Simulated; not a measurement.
Relaxed sheet of PbSeS (a trial structure of the 1H type), cell area A = 12.370 Å²:

```xyz
3
Lattice="3.7793 0.0000 0.0000 -1.8897 3.2730 0.0000 0.0000 0.0000 32.0000" Properties=species:S:1:pos:R:3 pbc="T T F"
Pb    0.0000    0.0000   16.0907
S     0.0000    2.1820   17.7249
Se    0.0000    2.1820   14.1844
```

Method: DFT PBE+D3(BJ), scalar-relativistic, plane waves, PAW. Plane waves to 420 eV, a k mesh through Γ of 15×15×1 on the computed 3-atom cell and Gaussian smearing (0.10 eV); no spin polarisation. No periodic images along c.

Under biaxial strain, atoms relaxed, stress positive in compression; ΔE is the free energy at this smearing, of which the stress is the derivative:

```csv
strain (%),σxx (N/m),σyy (N/m),ΔE (meV/cell),thickness (Å)
-2,1.341,1.341,20.59,3.599
+2,-1.281,-1.281,20.33,3.501
```

**Question.** Which in-plane elastic constants follow from the stresses?

**Answer.** With εxx = εyy = ε the tension along x is (C11 + C12)ε. The central difference gives C11 + C12 = (1.341 − (-1.281))/0.04 = 65.5 N/m and C22 + C12 = 65.5 N/m. The layer modulus for a change of area, (C11 + C22 + 2C12)/4, is 32.8 N/m.

**Question.** Do the energies agree?

**Answer.** The second difference [ΔE(−ε) + ΔE(+ε)]/(A·ε²) = (20.59 + 20.33) meV/(12.370 Å² × 0.0004) × 16.02 N/m per eV/Å² = 132.5 N/m should equal C11 + C22 + 2C12 = 131.1 N/m; they differ by 1.1 %, so the two routes agree. The stress in compression and in tension differ in size because of the third-order constants.

**Question.** The unstrained thickness between the outer atoms is 3.541 Å. How does it respond?

**Answer.** d ln t/dε = (3.501 − 3.599)/(3.541 × 0.04) = -0.69: the sheet thins as it is stretched, as its bonds turn towards the plane.

Wall times with 3 atoms in the input, where recorded: PBE+D3(BJ) cell relaxation, 44 s; PBE+D3(BJ) relaxation (5 runs), 51 to 58 s each. They ran on one thread (processor not recorded). Each time covers all that its run computed. The program was a development build.
